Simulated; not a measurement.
# AlGaAs2 under compression: one row to predict

The structure comes from a generated guess, relaxed at this level; another structure or a mixture of phases may lie lower.

Method: DFT PBE, scalar-relativistic, plane waves, PAW. The final run on the 4-atom cell used 420 eV, a Γ-centred 12×12×4 mesh, 0.02 eV smearing and no spin polarisation.

Space group P3m1 (No. 156). a = 4.046 Å, b = 4.046 Å, c = 6.660 Å, α = 90.00°, β = 90.00°, γ = 120.00°
```
atom  site  symmetry       x       y       z
  Al    1a       3m.  0.0000  0.0000  0.4988
  Ga    1c       3m.  0.6667  0.3333  0.0008
  As    1c       3m.  0.6667  0.3333  0.3754
  As    1a       3m.  0.0000  0.0000  0.8731
```

The cell was set to several volumes, with shape and atoms relaxed at each where symmetry leaves them free. Pressure is positive in compression, and energies count from the lowest row.

```tsv
row	V (Å³/atom)	P (GPa)	ΔE (meV/atom)	gap on mesh (eV)
1	20.767	10.89	85.8	1.22
2	21.475	7.46	45.4	1.07
3	22.183	?	?	?
4	22.891	2.09	4.5	0.76
5	23.599	0.01	0.0	0.60
6	24.307	-1.76	4.0	0.45
7	25.015	-3.26	15.2	0.30
8	25.959	-4.89	39.3	0.11
```

Problem. Find B = −V·ΔP/ΔV from rows 4 and 6 and from rows 1 and 2, and from the two its slope B′ and its value B0 at zero pressure.

Solution. Rows 4 and 6 give −(22.891 + 24.307)/2 × (-1.76 − (2.09))/(24.307 − 22.891) = 64.2 GPa at a mean pressure of 0.16 GPa. Rows 1 and 2 give −(20.767 + 21.475)/2 × (7.46 − (10.89))/(21.475 − 20.767) = 102.3 GPa at a mean pressure of 9.18 GPa. So B′ = (102.3 − 64.2)/(9.18 − (0.16)) = 4.22 and B0 = 64.2 − 4.22 × (0.16) = 63.5 GPa. A third-order Birch–Murnaghan fit to all the energies gives B0 = 63.8 GPa and B′ = 4.5.

Problem. Estimate the pressure and energy of row 3.

Solution. From row 5, V0 = 23.599 × (1 + (0.01)/63.5) = 23.603 Å³/atom. Murnaghan's form P = (B0/B′)·[(V0/V)^B′ − 1] gives (63.5/4.22) × [(23.603/22.183)^4.22 − 1] = 4.50 GPa; the computed pressure is 4.56 GPa, so the estimate is off by -0.06 GPa. The work of compression from row 4, with the mean of the two pressures, gives ΔE = 4.5 + (4.50 + 2.09)/2 × (22.891 − 22.183)/160.2 × 1000 = 19.1 meV/atom (1 eV/Å³ = 160.2 GPa); the computed value is 19.1 meV/atom.

Problem. Fit the gap against pressure through the other rows and estimate it at the computed pressure of row 3.

Solution. Over the 7 rows the mean pressure is 1.5057 GPa and the mean gap is 0.644 eV. The sums of products of deviations are S_xx = 200.4 and S_xy = 13.76, so the slope is 13.76/200.4 = 0.06866 (r = 0.99, rms misfit 0.06 eV). At 4.56 GPa the line gives 0.644 + (0.06866) × (4.56 − 1.5057) = 0.85 eV. The computed value is 0.91 eV, so the line is off by -0.06 eV, no more than the largest miss among the fitted rows (0.09 eV).

Kohn–Sham gaps at this level usually fall short of measured ones. All volumes keep the k mesh of the relaxed cell. Symmetry constrained the relaxation, so the result can be a saddle point.

Wall time of the runs with 4 atoms in the input, where recorded: PBE cell relaxation, 30 s; PBE fixed-volume relaxation (7 runs), 34 to 55 s each. They ran on one thread of Intel Xeon Platinum 8488C (Sapphire Rapids). Launch command: `dft run input.yaml --threads 1 --pin off --max-ram 3072MiB --backend cpu --events-out ev --progress --plain --runs-dir out`. The times give a sense of scale, and aren't a controlled comparison. The hosts were shared, so the times are rough. The program was a development build.
